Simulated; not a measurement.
## Equation of state of iron, dhcp

Theory: DFT, r2SCAN, plane waves (500 eV) with PAW, scalar-relativistic. The PAW files were generated under PBE, with cores re-solved for the functional.

The cell is scaled uniformly from the relaxed one, with fractional coordinates and shape fixed. Energies are extrapolated to zero smearing, pressures are those at the given smearing. Magnetic state: spin not included. It is not the lowest magnetic state of this structure.

```json
{"V (Å³/atom)": "8.731", "E − E₀ (meV/atom)": "175.1", "P (GPa)": "54.18"}
{"V (Å³/atom)": "9.128", "E − E₀ (meV/atom)": "70.7", "P (GPa)": "31.97"}
{"V (Å³/atom)": "9.525", "E − E₀ (meV/atom)": "15.6", "P (GPa)": "14.20"}
{"V (Å³/atom)": "9.922", "E − E₀ (meV/atom)": "0.0", "P (GPa)": "-0.02"}
{"V (Å³/atom)": "10.319", "E − E₀ (meV/atom)": "16.0", "P (GPa)": "-11.39"}
{"V (Å³/atom)": "10.715", "E − E₀ (meV/atom)": "57.3", "P (GPa)": "-20.48"}
{"V (Å³/atom)": "11.112", "E − E₀ (meV/atom)": "118.8", "P (GPa)": "-27.71"}
```

(1) Fit a third-order Birch-Murnaghan equation.

Results:

(1) V₀ = 9.90 Å³/atom, B₀ = 320 GPa, B₀′ = 4.5.

Run times: 7 timed runs behind this (r2SCAN equation of state; inputs of 4 atoms) took 22 to 52 s of wall time each (median 30 s), on one thread of Intel Xeon Platinum 8259CL (Skylake/Cascade Lake). The hosts were shared with other jobs. The program was a development build.
